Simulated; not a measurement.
All numbers below come from an electronic-structure code, DFT PBE, scalar-relativistic, plane waves, PAW, and for the lanthanide a 4f-in-core norm-conserving potential. Cutoff 690 eV, Γ-centred meshes of about 0.25 Å⁻¹ or finer for metals and 0.3 Å⁻¹ for insulators (2π included), Gaussian smearing. No spin polarisation.

All energies are static (0 K, no zero-point motion).

Two relaxed structures of TmInO₂:

A.

Space group P-3m1 (No. 164). a = 3.374 Å, b = 3.374 Å, c = 6.689 Å, α = 90.00°, β = 90.00°, γ = 120.00°
| atom | site | symmetry | x | y | z |
| --- | --- | --- | --- | --- | --- |
| Tm | 1a | -3m. | 0.0000 | 0.0000 | 0.0000 |
| In | 1b | -3m. | 0.0000 | 0.0000 | 0.5000 |
| O | 2d | 3m. | 0.3333 | 0.6667 | 0.1692 |

B.

Space group R-3m:H (No. 166). a = 3.398 Å, b = 3.398 Å, c = 19.516 Å, α = 90.00°, β = 90.00°, γ = 120.00°
| atom | site | symmetry | x | y | z |
| --- | --- | --- | --- | --- | --- |
| Tm | 3a | -3m | 0.0000 | 0.0000 | 0.0000 |
| In | 3b | -3m | 0.6667 | 0.3333 | 0.8333 |
| O | 6c | 3m | 0.3333 | 0.6667 | 0.9432 |

Question: Which form is favoured at zero pressure, and by what margin per atom?

Answer: B is lower, by 60 meV/atom. A has space group P-3m1 (No. 164), 16.5 Å³/atom and a gap of 0.17 eV on its mesh; B has the layered alpha-NaFeO2 type, space group R-3m (No. 166), 16.3 Å³/atom and a gap of 0.73 eV. In A, Tm is surrounded by 6 O at 2.25 Å and 2 In at 3.34 Å; In is surrounded by 6 O at 2.95 Å, 2 Tm at 3.34 Å and 6 In at 3.37 Å; O is surrounded by 3 Tm at 2.25 Å and 3 In at 2.95 Å. In B, Tm is surrounded by 6 O at 2.25 Å; In is surrounded by 6 O at 2.91 Å; O has 3 Tm at 2.25 Å and 3 In at 2.91 Å. Both come from trial cells of a structure search, whose lowest cell (delafossite type, R-3m, 16.7 Å³/atom) lies 98 meV/atom below the lower of the two.

Kohn–Sham gaps at this level usually fall short of measured ones. Small gaps are read on the mesh alone, and bands can cross between its points. With atoms moved at random, B (by 98 meV/atom) fell into a lower structure. A had no clear such test and can be a saddle point. Some types were kept out of the candidates beforehand, so the set may lack a known form.

The lanthanide is trivalent by construction, without f bands, f moments or other valences.

Cost: 3 of the runs behind this (PBE cell relaxation; inputs of 4 atoms) needed 87 s to 3.1 min of wall time each, on one thread of Arm Neoverse V1. Launch command: `dft run input.yaml --threads 1 --pin off --max-ram 2816MiB --backend cpu --events-out ev --progress --plain --runs-dir out`. The hosts were shared, and the program was a development build.
